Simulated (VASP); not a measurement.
# Pr (Pm-3m) in VASP: single point with PBE

Aim: the single point of Pr with PBE.

Everything below comes from runs of VASP 6.6.1. Logs are shortened: lines on timing, memory, paths and dates and some standing lists are left out, and cuts for length are marked.

## (1) The undisturbed crystal

It takes space group Pm-3m (No. 221, cubic). Conventional cell: a = 2.723 Å, b = 2.723 Å, c = 2.723 Å, α = 90.00°, β = 90.00°, γ = 90.00°. Pr (site symmetry m-3m) has 6 Pr at 2.72 Å as nearest neighbours.

This isn't the form of Pr at room conditions, which is double hcp.

## (2) Single point, PBE, collinear spin, typed start (volume scaled by 1.03)

Contents of INCAR:

```
SYSTEM = Pr
ALGO = Normal ; EDIFF = 1E-6
ENCUT = 520 ; GGA = PE
ISIF = 2 ; ISMEAR = -1
ISPIN = 2 ; LASPH = .TRUE.
LCHARG = .FALSE. ; LMAXMIX = 6
LORBIT = 11 ; LREAL = .FALSE.
LWAVE = .FALSE. ; MAGMOM = 2
NBANDS = 16 ; NELM = 150
PREC = Accurate ; SIGMA = 0.05
```

Contents of KPOINTS:

```
k-points
0
G
  10 10 10
  0 0 0
```

Contents of POSCAR:

```
Pr
1.0
    2.7502302484      0.0000000000      0.0000000000
    0.0000000000      2.7502302484      0.0000000000
    0.0000000000      0.0000000000      2.7502302484
Pr
1
Direct
    0.0000000000      0.0000000000      0.0000000000
```

Potentials or basis: VASP PAW PBE potentials, release 64 (Pr).

Started as:

```
> cat potpaw_PBE.64/Pr/POTCAR > POTCAR
> mpirun -np 1 vasp_std > vasp.out
```

OUTCAR:

```text
SYSTEM = Pr
   EDIFF = 1E-6
   ENCUT = 520
   GGA = PE
   ISIF = 2
   ISMEAR = -1
   ISPIN = 2
   LASPH = .TRUE.
   LORBIT = 11
   LREAL = .FALSE.
   NELM = 150
   PREC = Accurate

 ion  position               nearest neighbor table
   1  0.000  0.000  0.000-

  LATTYP: Found a simple cubic cell.
 ALAT       =     2.7502302484

  Lattice vectors:

 A1 = (   2.7502302484,   0.0000000000,   0.0000000000)
 A2 = (   0.0000000000,   2.7502302484,   0.0000000000)
 A3 = (   0.0000000000,   0.0000000000,   2.7502302484)

Analysis of symmetry for initial positions (statically):
=====================================================================
 Subroutine PRICEL returns:
 Original cell was already a primitive cell.

 Routine SETGRP: Setting up the symmetry group for a
 simple cubic supercell.

 Subroutine GETGRP returns: Found 48 space group operations
 (whereof 48 operations were pure point group operations)
 out of a pool of 48 trial point group operations.

The static configuration has the point symmetry O_h .

Analysis of symmetry for dynamics (positions and initial velocities):
=====================================================================
 Subroutine PRICEL returns:
 Original cell was already a primitive cell.

 Routine SETGRP: Setting up the symmetry group for a
 simple cubic supercell.

 Subroutine GETGRP returns: Found 48 space group operations
 (whereof 48 operations were pure point group operations)
 out of a pool of 48 trial point group operations.

The dynamic configuration has the point symmetry O_h .

Analysis of structural, dynamic, and magnetic symmetry:
=====================================================================
 Subroutine PRICEL returns:
 Original cell was already a primitive cell.

 Routine SETGRP: Setting up the symmetry group for a
 simple cubic supercell.

 Subroutine GETGRP returns: Found 48 space group operations
 (whereof 48 operations were pure point group operations)
 out of a pool of 48 trial point group operations.

The overall configuration has the point symmetry O_h .

 Subroutine INISYM returns: Found 48 space group operations
 (whereof 48 operations are pure point group operations),
 and found     1 'primitive' translations

----------------------------------------------------------------------------------------

                                     Primitive cell

[... 102 lines left out ...]
   EFERMI =   0.00;   METHOD = LEGACY
   ISMEAR =    -1;   SIGMA  =   0.05  broadening in eV -4-tet -1-fermi 0-gaus
   EFERMI_NEDOS =   21; number of points for ismear=-14 and -15
   IALGO  =     38    algorithm
   IMIX   =      4    mixing-type and parameters
     AMIX     =   0.40;   BMIX     =  1.00
     AMIX_MAG =   1.60;   BMIX_MAG =  1.00
  volume/ion in A,a.u.               =      20.80       140.38
  Fermi-wavevector in a.u.,A,eV,Ry     =   1.399653  2.644960 26.654183  1.959027
  Thomas-Fermi vector in A             =   2.522691
   LORBIT       =     11    0 simple, 1 ext, 2 COOP (PROOUT), +10 PAW based schemes
   GGA     = PE    functional components
   LHFCALC =     F    Hartree Fock is set to
   AEXX    =    0.0000 exact exchange contribution
   IVDW    =     0    specifies the selected vdW correction
   LEPSILON=     F    determine dielectric tensor
   LRPA    =     F    only Hartree local field effects (RPA)
 spin polarized calculation
  energy-cutoff  :      520.00
  volume of cell :       20.80
 maximum number of plane-waves:       587
   NGX = 11   NGY = 11   NGZ = 11

 number of electron      13.0000000 magnetization       0.6210537

 Free energy of the ion-electron system (eV)
  ---------------------------------------------------
  ext. energy  EPLUGINS =         0.00000000
  ---------------------------------------------------
  free energy    TOTEN  =        -5.29192211 eV

  energy without entropy =       -5.26487478  energy(sigma->0) =       -5.27839845

 E-fermi :  10.5880     XC(G=0): -12.4039

 val. band max:       10.5847853016   @ k =   0.4000   0.4000   0.4000
 cond. band min:      10.6134820349   @ k =   0.2000   0.2000   0.0000
 fundamental gap:      0.0286967334
 Fermi energy:        10.5880498925

 spin component 1

 k-point     1 :       0.0000    0.0000    0.0000
  band No.  band energies     occupation
      1     -26.2468      1.00000
      2      -5.0536      1.00000
      3      -5.0536      1.00000
      4      -5.0536      1.00000
      5       8.5620      1.00000
      6       8.5787      1.00000
[... 435 lines left out ...]
      5       9.7947      1.00000
      6       9.8465      1.00000
[... 8 lines left out ...]
     15      16.1249      0.00000
     16      17.8847      0.00000

 [... further k-points ...]

 spin component 2

 k-point     1 :       0.0000    0.0000    0.0000
  band No.  band energies     occupation
      1     -25.9714      1.00000
      2      -4.8238      1.00000
      3      -4.8238      1.00000
      4      -4.8238      1.00000
      5       8.6263      1.00000
      6       8.7943      1.00000
[... 435 lines left out ...]
      5      10.0499      0.99998
      6      10.1307      0.99989
[... 8 lines left out ...]
     15      16.2793      0.00000
     16      18.0326      0.00000

 [... further k-points ...]

------------------------ aborting loop because EDIFF is reached ----------------------------------------

  FORCE on cell =-STRESS in cart. coord.  units (eV):
  Direction    XX          YY          ZZ          XY          YZ          ZX
  --------------------------------------------------------------------------------------
  -------------------------------------------------------------------------------------
  Total       -0.2170884     -0.2170884     -0.2170884     -0.0000000     -0.0000000     -0.0000000
  in kB      -16.7201484    -16.7201484    -16.7201484     -0.0000000     -0.0000000     -0.0000000
  external PRESSURE =     -16.7201484 kB  Pullay stress =       0.0000000 kB

 VOLUME and BASIS-vectors are now :
 -----------------------------------------------------------------------------
  energy-cutoff  :      520.00
  volume of cell :       20.80
      direct lattice vectors                 reciprocal lattice vectors
     2.750230248  0.000000000  0.000000000     0.363605920  0.000000000  0.000000000
     0.000000000  2.750230248  0.000000000     0.000000000  0.363605920  0.000000000
     0.000000000  0.000000000  2.750230248     0.000000000  0.000000000  0.363605920

 POSITION                                       TOTAL-FORCE (eV/Angst)
 -----------------------------------------------------------------------------------
      0.00000      0.00000      0.00000         0.000000      0.000000      0.000000
 -----------------------------------------------------------------------------------
    total drift:                                0.000000     -0.000000      0.000000

  FREE ENERGIE OF THE ION-ELECTRON SYSTEM (eV)
  ---------------------------------------------------
  free  energy   TOTEN  =        -5.2919221145 eV

  energy  without entropy=       -5.2648747819  energy(sigma->0) =       -5.27839845

 total charge

# of ion       s       p       d       f       tot
--------------------------------------------------
    1        1.930   5.207   1.131   2.240  10.509

 magnetization (x)

# of ion       s       p       d       f       tot
--------------------------------------------------
    1       -0.006  -0.012   0.033   0.556   0.572
```

Wall time 22 s (1 thread of Intel Xeon 6975P-C (Granite Rapids), shared host); peak memory 0.16 GiB.

Results:

```
Free energy                                           : -5.2919 eV
Pressure                                              : -1.7 GPa
Band gap on the k mesh                                : none (metal or under the smearing width)
Net moment                                            : 0.62 μB per cell
Site moments                                          : Pr +0.57 μB
Valence electrons inside the program's atomic spheres : Pr 10.51
```

Levels at points of the mesh, in eV from the Fermi level:
Spin up:
```tsv
k point	band 4	band 5	band 6	band 7	band 8	band 9	band 10	band 11
(0.00, 0.00, 0.00)	-15.64	-2.03	-2.01	-2.01	0.31	0.31	0.31	0.91
(0.50, 0.00, 0.00)	-14.97	-0.66	-0.53	-0.45	0.61	0.61	0.86	0.92
(0.50, 0.50, 0.00)	-14.34	-4.61	-0.32	-0.32	0.56	0.83	0.83	1.23
(0.50, 0.50, 0.50)	-19.16	-2.37	-2.37	-2.37	-0.64	0.66	0.66	0.66
```
Spin down:
```tsv
k point	band 3	band 4	band 5	band 6	band 7	band 8	band 9	band 10
(0.00, 0.00, 0.00)	-15.41	-15.41	-1.96	-1.79	-1.79	0.70	0.70	0.70
(0.50, 0.00, 0.00)	-14.73	-14.73	-0.31	-0.28	-0.10	1.01	1.01	1.02
(0.50, 0.50, 0.00)	-19.78	-14.09	-4.56	0.06	0.06	0.84	1.24	1.24
(0.50, 0.50, 0.50)	-18.92	-18.92	-2.28	-2.28	-2.28	-0.44	1.08	1.08
```

Caveat: the magnetic or orbital state may not be the lowest; spin-orbit coupling is left out, which moves the levels of the heavy elements. The state reached can hang on the start; a lower one may exist.
